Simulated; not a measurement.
Convergence notes, G0W0 on AlP (wurtzite)

Wurtzite AlP, relaxed with r2SCAN; one-shot G0W0 without spin-orbit coupling. The calculation is spin-unpolarised, and the structure need not be a phase that has been made.

```yaml
crystal:
  lattice:
    - [3.86657, 0.00000, 0.00000]
    - [-1.93328, 3.34855, 0.00000]
    - [0.00000, 0.00000, 6.35211]
  atoms:
    - { symbol: Al, position: [0.33333, 0.66667, 0.00016] }
    - { symbol: Al, position: [0.66667, 0.33333, 0.50016] }
    - { symbol: P, position: [0.33333, 0.66667, 0.37484] }
    - { symbol: P, position: [0.66667, 0.33333, 0.87484] }
```

Gaps are read over the mesh points alone. G0W0 values are finite-basis, finite-mesh values.
```json
{"start": "r2SCAN", "potentials": "PAW", "frequency model": "contour deformation", "mesh": "6×6×2", "empty bands": "186", "screening cutoff (eV)": "100", "Kohn-Sham gap (eV)": "2.30", "G0W0 gap (eV)": "2.88"}
{"start": "r2SCAN", "potentials": "PAW", "frequency model": "contour deformation", "mesh": "6×6×2", "empty bands": "450", "screening cutoff (eV)": "180", "Kohn-Sham gap (eV)": "2.30", "G0W0 gap (eV)": "2.99"}
{"start": "r2SCAN", "potentials": "PAW", "frequency model": "contour deformation", "mesh": "6×6×2", "empty bands": "874", "screening cutoff (eV)": "260", "Kohn-Sham gap (eV)": "2.30", "G0W0 gap (eV)": "3.02"}
{"start": "HSE06", "potentials": "PAW", "frequency model": "contour deformation", "mesh": "6×6×2", "empty bands": "450", "screening cutoff (eV)": "180", "Kohn-Sham gap (eV)": "2.67", "G0W0 gap (eV)": "3.12"}
{"start": "PBE", "potentials": "PAW", "frequency model": "contour deformation", "mesh": "6×6×2", "empty bands": "450", "screening cutoff (eV)": "180", "Kohn-Sham gap (eV)": "1.95", "G0W0 gap (eV)": "2.79"}
{"start": "PBE0", "potentials": "PAW", "frequency model": "contour deformation", "mesh": "6×6×2", "empty bands": "450", "screening cutoff (eV)": "180", "Kohn-Sham gap (eV)": "3.35", "G0W0 gap (eV)": "3.31"}
{"start": "r2SCAN", "potentials": "PAW", "frequency model": "Godby-Needs pole", "mesh": "6×6×2", "empty bands": "450", "screening cutoff (eV)": "180", "Kohn-Sham gap (eV)": "2.30", "G0W0 gap (eV)": "2.93"}
{"start": "r2SCAN", "potentials": "PAW", "frequency model": "contour deformation", "mesh": "6×6×4", "empty bands": "133", "screening cutoff (eV)": "80", "Kohn-Sham gap (eV)": "2.30", "G0W0 gap (eV)": "2.82"}
{"start": "r2SCAN", "potentials": "norm-conserving", "frequency model": "contour deformation", "mesh": "6×6×2", "empty bands": "450", "screening cutoff (eV)": "180", "Kohn-Sham gap (eV)": "2.30", "G0W0 gap (eV)": "2.99"}
```

Over the mesh points the r2SCAN gap of 2.30 eV becomes a quasiparticle gap of 3.02 eV (Γ to M), a change of +0.72 eV. Renormalisation factors Z lie between 0.75 and 0.80.

Raising bands and cutoff together moves the gap by +0.11 eV (100 to 180 eV), then +0.03 eV (180 to 260 eV); the last step is small, which bounds nothing strictly. Starting from HSE06 (2.67 eV against r2SCAN's 2.30 eV) gives 3.12 eV, +0.14 eV from G0W0@r2SCAN at the same screening cutoff. Starting from PBE (1.95 eV against r2SCAN's 2.30 eV) gives 2.79 eV, -0.20 eV from G0W0@r2SCAN at the same screening cutoff. Starting from PBE0 (3.35 eV against r2SCAN's 2.30 eV) gives 3.31 eV, +0.32 eV from G0W0@r2SCAN at the same screening cutoff. The Godby-Needs plasmon pole differs from contour deformation by -0.05 eV. Norm-conserving potentials (wave cutoff 560 eV against 500 eV) shift the quasiparticle gap by 0.00 eV and the r2SCAN gap by 0.00 eV. r2SCAN runs take a wave cutoff of 500 eV.

The program warns that the k mesh is coarse for exact exchange in some of these runs, so their gaps aren't converged.

Time and hardware: 9 timed runs behind this (inputs of 4 atoms) took 5.2 to 31 s of wall time each (median 15 s), on one NVIDIA H100 GPU, with 2 threads of AMD EPYC 7R13 (Zen 3). The hosts were shared, and the program was a development build.
